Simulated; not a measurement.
# Relaxing zinc (diamond)

Level of theory: DFT, RPBE, plane waves (420 eV) with PAW, scalar-relativistic. The PAW files were generated under PBE, with cores re-solved for the functional.

k-point mesh 10×10×10, Fermi-Dirac smearing 0.1 eV, no spin polarisation. Cell and atoms relax.

Starting structure:

```yaml
crystal:
  lattice:
    - [0.0, 2.7383746181, 2.7383746181]
    - [2.7383746181, 0.0, 2.7383746181]
    - [2.7383746181, 2.7383746181, 0.0]
  atoms:
    - { symbol: Zn, position: [0.125, 0.125, 0.125] }
    - { symbol: Zn, position: [0.875, 0.875, 0.875] }
hamiltonian:
  xc: rpbe
  pseudopotentials:
    kind: paw
    paw:
      Zn: "pseudopotentials/Zn.paw"
basis:
  ecutwfc: 420
  fft_grid_basis: typed
kpoints:
  mp_grid: { grid: [10, 10, 10], shift: [0, 0, 0] }
magnetization:
  spin_polarized: false
scf:
  occupations: { method: fermi_dirac, width: 0.1 }
relax:
  max_steps: 60
  f_tol: 0.01
  cell: {}
```

**Question.** The pressure at the start is 10.0 GPa. By how much does the volume change?

**Answer.** From 20.53 to 26.63 Å³ per atom, 29.7 %. The final cell has a = 5.973 Å.

**Question.** How much energy does the relaxation gain?

**Answer.** 144.5 meV per atom.

Path of the relaxation (the plane waves are chosen anew near the end, which can shift the energy a little):

```csv
step,E − E(final) (meV/atom),V (Å³/atom),P (GPa),max force (eV/Å)
0,144.51,20.534,10.04,0.000
1,59.48,22.381,5.28,0.000
2,10.82,24.859,1.55,0.000
3,4.54,26.054,0.33,0.000
4,4.33,26.407,0.01,0.000
5,0.17,26.407,0.20,0.000
6,0.08,26.633,0.04,0.000
7,0.00,26.633,0.04,0.000
```

The RPBE relaxation behind this (2 atoms in its input) took 10 s of wall time on 2 threads of Intel Xeon Platinum 8375C (Ice Lake). The host was shared, so the time is rough. The program was a development build.
